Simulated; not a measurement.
Structure: MgI₂ as a 2H monolayer, at its r2SCAN minimum. The sheet's in-plane cell has a = 4.086 Å, b = 4.086 Å (γ = 120.0°), and its outermost atoms lie 3.68 Å apart along the normal. Mg has 6 I at 2.99 Å; I has 3 Mg at 2.99 Å.

```cif
data_structure
_symmetry_space_group_name_H-M 'P 1'
_symmetry_Int_Tables_number 1
_cell_length_a 4.0860
_cell_length_b 4.0860
_cell_length_c 30.9077
_cell_angle_alpha 90.000
_cell_angle_beta 90.000
_cell_angle_gamma 120.000
_cell_volume 446.89
loop_
_atom_site_label
_atom_site_type_symbol
_atom_site_fract_x
_atom_site_fract_y
_atom_site_fract_z
_atom_site_occupancy
Mg1 Mg 0.33333 0.66667 0.29119 1
I1 I 0.66667 0.33333 0.35075 1
I2 I 0.66667 0.33333 0.23163 1
```
Periodic in the plane only; c spans the vacuum.

3 runs of a PAW code on this cell differ in the functional (and in the settings that go with it). Levels are in eV from each run's valence top; v1 is the last filled band, c1 the first empty one.

Run A, mean stress -0.1 N/m (compression positive):
```tsv
point	v4	v3	v2	v1	c1	c2
Γ	-0.50	-0.50	0.00	0.00	4.32	6.46
M	-2.71	-1.32	-0.74	-0.48	4.11	4.81
K	-2.55	-2.45	-2.14	-0.38	4.79	5.10
```

Run B, mean stress -1.5 N/m (compression positive):
```tsv
point	v4	v3	v2	v1	c1	c2
Γ	-0.46	-0.46	0.00	0.00	2.88	4.97
M	-2.57	-1.24	-0.70	-0.45	2.85	3.63
K	-2.41	-2.35	-2.05	-0.35	3.47	3.97
```

Run C, mean stress -0.2 N/m (compression positive):
```tsv
point	v4	v3	v2	v1	c1	c2
Γ	-0.51	-0.51	0.00	0.00	4.67	6.70
M	-2.82	-1.36	-0.76	-0.51	4.59	5.29
K	-2.65	-2.56	-2.22	-0.41	5.27	5.64
```

Q: Match the runs to LDA, r2SCANh, PBE0.

A: A is r2SCANh, B is LDA, C is PBE0. In order of the gap: LDA 2.85, r2SCANh 4.11, PBE0 4.59 eV.

The cell comes from a prototype generator: it can be a known phase or a hypothetical one. Spin polarisation is off.

Spin-orbit coupling is left out, which matters wherever the heavy atoms make up the band edges.

The stress of a hybrid is loosely converged in these runs.

The meshes of the hybrids are coarse, so their gaps aren't converged to the digits shown.

Wall-clock times with 3 atoms in the input: LDA single point, 9.7 s on 2 threads; PBE band structure, 12 s on 2 threads; PBE relaxation, 20 s on one NVIDIA H100 GPU, with 2 threads; r2SCAN relaxation, 33 s on one NVIDIA H100 GPU, with 2 threads; PBE0 single point, 51 s on one NVIDIA H100 GPU, with 2 threads; r2SCANh single point, 1.8 min on one NVIDIA H100 GPU, with 2 threads. They ran on 2 threads of AMD EPYC 7R13 (Zen 3), plus one NVIDIA H100 GPU for 4 of the runs. Each time covers all that its run computed. The hosts were shared with other jobs. The program was a development build.
